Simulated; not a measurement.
Ribbons are cut from the relaxed GeS monolayer (P3m1, bond 2.43 Å, gap on the mesh 2.52 eV); N counts dimer lines (armchair) or zigzag chains, and the edge energy is per length, the mean of both edges over the sheet. Caps count from half an H2 molecule.

Computed with DFT PBE, scalar-relativistic, plane waves, PAW.

Cutoff 420 eV, Gaussian smearing of 0.05 eV, energies at zero smearing, symmetry of each start kept, no spin polarisation.

```csv
start,atoms,k mesh,edge energy (eV/Å),period (Å),gap on the mesh (eV)
"armchair, N = 6 with H caps",16,1×1×6,0.111,6.076,2.72
"armchair, N = 8 with H caps",20,1×1×6,0.110,6.066,2.60
"armchair, N = 4 with H caps",12,1×1×6,0.109,6.119,3.01
```

Cost: 3 runs of about 23 core-minutes in all, on Intel Xeon Platinum 8375C (Ice Lake) (shared hosts).